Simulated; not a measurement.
**A strain series on BAs (zincblende): xy shear, engineering strain (angle)**

Zincblende BAs, relaxed with r2SCAN, then strained (xy shear, engineering strain (angle); angles, axes as in the cell below) with the atoms relaxed again within the symmetry that is left. It is cubic, F-43m (No. 216); conventional cell a = 4.784 Å, 13.68 Å³ an atom. B has 4 As at 2.07 Å; As has 4 B at 2.07 Å. No spin polarisation and no zero-point or thermal motion.

```
B As
1.0
     0.00000    2.39187    2.39187
     2.39187    0.00000    2.39187
     2.39187    2.39187    0.00000
B As
1 1
Direct
  0.00000 0.00000 0.00000
  0.25000 0.25000 0.25000
```

Gaps are the least over each mesh (PBE 10×10×10, r2SCAN 10×10×10, HSE06 6×6×6 when unstrained) and the special points, which keep their unstrained names; stress is the change from the unstrained cell, compression positive.

```tsv
strain (%)	gap, PBE (eV)	gap, r2SCAN (eV)	gap, HSE06 (eV)	edges, HSE06	xy stress, r2SCAN (GPa)	energy rise, r2SCAN (meV/atom)
-3.75	0.913	1.088	1.552	Γ → Γ–X (0.89)	+5.92	9.5
-3.0	0.993	1.171	1.634	Γ → Γ–X (0.85)	+4.73	6.1
0.0	1.188	1.375	1.833	Γ → Γ–X (0.80)	0.00	0.0
```

Question: Estimate the row for a strain of -2.87 %.

Answer:
```tsv
strain (%)	gap, PBE (eV)	gap, r2SCAN (eV)	gap, HSE06 (eV)	edges, HSE06	xy stress, r2SCAN (GPa)	energy rise, r2SCAN (meV/atom)
-2.87	1.006	1.184	1.646	Γ → Γ–X (0.84)	+4.53	5.5
```

Spin-orbit coupling is left out.

Where an edge lies off the special points, it is a point of the mesh or the k point where a search put PBE's edge or least direct gap, reused for the other functionals, whose own edges may lie a little apart.

The meshes of the hybrids are coarse, so their gaps aren't converged to the digits shown.

Wall-clock times with 2 atoms in the input: PBE single point (4 runs), 1.9 to 3.7 s each; r2SCAN single point (4 runs), 3.8 to 7.6 s each; HSE06 single point (4 runs), 23 to 53 s each. They ran on 2 to 4 threads of Arm Neoverse N1 (where recorded). This isn't a like-for-like benchmark. Some hosts were shared, and the program was a development build.
